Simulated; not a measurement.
Hg2O: from a trial structure to a relaxed crystal

Theory: DFT PBE, scalar-relativistic, plane waves, PAW. Cutoff 420 eV, Γ-centred k mesh, Gaussian smearing, no spin polarisation in the final step.

The start puts Hg2O on the marcasite structure type (Pnnm, No. 58), with O in place of Fe, Hg in place of S, at a guessed volume.

```
CELL_PARAMETERS angstrom
4.83847 0.00000 0.00000
0.00000 5.90531 0.00000
0.00000 0.00000 3.68649
ATOMIC_POSITIONS crystal
Hg 0.20040 0.37870 0.00000
Hg 0.79960 0.62130 0.00000
Hg 0.70040 0.12130 0.50000
Hg 0.29960 0.87870 0.50000
O 0.00000 0.00000 0.00000
O 0.50000 0.50000 0.50000
```

Steps on the 4×4×6 mesh (6 atoms). 7 of 7 steps are shown, and the free energy counts from the last. Trial steps that were taken back and renewals of the plane-wave basis can be among the rows.

```
step  ΔF (meV/atom) V (Å³/atom) P (GPa) largest force component (eV/Å)
   1          187.0        17.56    13.93                           2.538
   2           14.2        19.18     0.89                           0.108
   3            9.4        19.29     0.11                           0.047
   4            7.9        19.26    -0.14                           0.026
   5            1.1        19.26     0.32                           0.025
   6            0.2        19.34    -0.03                           0.020
   7            0.0        19.34    -0.02                           0.020
```

A final relaxation ran on a 8×6×10 mesh. The relaxed crystal, Pnnm (No. 58):

Space group Pnnm (No. 58). a = 5.553 Å, b = 5.908 Å, c = 3.537 Å, α = 90.00°, β = 90.00°, γ = 90.00°
```json
{"atom": "Hg", "site": "4g", "symmetry": "..m", "x": "0.2146", "y": "0.3836", "z": "0.0000"}
{"atom": "O", "site": "2a", "symmetry": "..2/m", "x": "0.0000", "y": "0.0000", "z": "0.0000"}
```

| Quantity | Value |
| --- | --- |
| Volume per atom | 19.34 Å³ |
| Density | 11.94 g/cm³ |
| Energy over the elements | 0.02 eV/atom |
| Gap on the 8×6×10 mesh | 0 eV (a metal) |

The zero of energy is the elements' standard structures at the same level (O₂ as a molecule); no fitted shifts are applied.

The final run used a 8×6×10 mesh on its 6-atom cell and 0.10 eV smearing. For metals, differences of a few meV/atom aren't resolved. Spin–orbit coupling is left out.

Symmetry constrained the relaxation, so the result can be a saddle point.

Cost: 4 runs of about 7.5 core-minutes in all, on Intel Xeon Platinum 8488C (Sapphire Rapids) (shared hosts).